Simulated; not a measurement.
All numbers below come from DFT PBE, scalar-relativistic, plane waves, PAW. Several structures of Ta3GeMo were relaxed, and the powder pattern of one of them was computed from 10° to 70° in 2θ (λ = 1.5406 Å; lines under 1 % are left out).

Cu Kα1 powder pattern (kinematic, no thermal factors).
2θ (°) (relative intensity): 11.79 (1), 26.41 (10), 29.01 (2), 29.77 (4), 31.99 (3), 37.70 (60), 40.21 (100), 48.76 (4), 54.38 (21), 61.44 (2), 61.82 (7), 63.04 (1), 63.23 (2), 68.42 (2), 69.75 (40)

Question: Which structure gives it?
A. Space group Cmmm (No. 65), orthorhombic, a = 9.889 Å, b = 10.309 Å, c = 3.444 Å. Ta on a site of symmetry 2mm has 2 Ge at 2.61 Å, 4 Mo at 2.79 Å, 7 Ta at 3.21–3.44 Å, 2 Ta at 3.68 Å and 2 Ta at 3.88 Å; Ge has 8 Ta at 2.61–2.82 Å and 1 Ge at 2.66 Å; Mo has 8 Ta at 2.68–2.79 Å and 1 Mo at 2.91 Å; 2 more sites not described.
B. Space group P4/mmm (No. 123), tetragonal, a = 3.372 Å, c = 14.995 Å. Ta on a site of symmetry 4/mmm is surrounded by 8 Mo at 2.87 Å, 2 Ta at 3.03 Å and 4 Ta at 3.37 Å; Ge has 8 Ta at 2.77–2.81 Å, 1 Mo at 2.92 Å, 1 Ta at 2.98 Å and 4 Ge at 3.37 Å; Mo is surrounded by 8 Ta at 2.79–2.87 Å, 1 Ge at 2.92 Å, 1 Mo at 3.18 Å and 4 Mo at 3.37 Å; 3 more sites not described.
C. Space group R3m (No. 160), trigonal, a = 4.616 Å, c = 13.943 Å. Ta on its first site has 4 Ta at 2.83–2.84 Å, 3 Mo at 2.84 Å, 1 Ge at 2.85 Å, 3 Ge at 3.21 Å and 3 Ta at 3.23 Å; Ge is surrounded by 1 Mo at 2.77 Å, 7 Ta at 2.79–2.86 Å, 3 Ta at 3.21 Å and 3 Mo at 3.26 Å; Mo has 7 Ta at 2.70–2.84 Å, 1 Ge at 2.77 Å, 3 Ge at 3.26 Å and 3 Ta at 3.30 Å; 2 more sites not described.

Answer: B. Its strongest line, at 2θ = 40.21°, has d = λ/(2 sin θ) = 2.241 Å and is the (1 0 5) reflection of the conventional P4/mmm cell with a = 3.372 Å, c = 14.995 Å. The others have their strongest lines at 38.1° (A); 39.0° (C).

The cells needn't be stable.
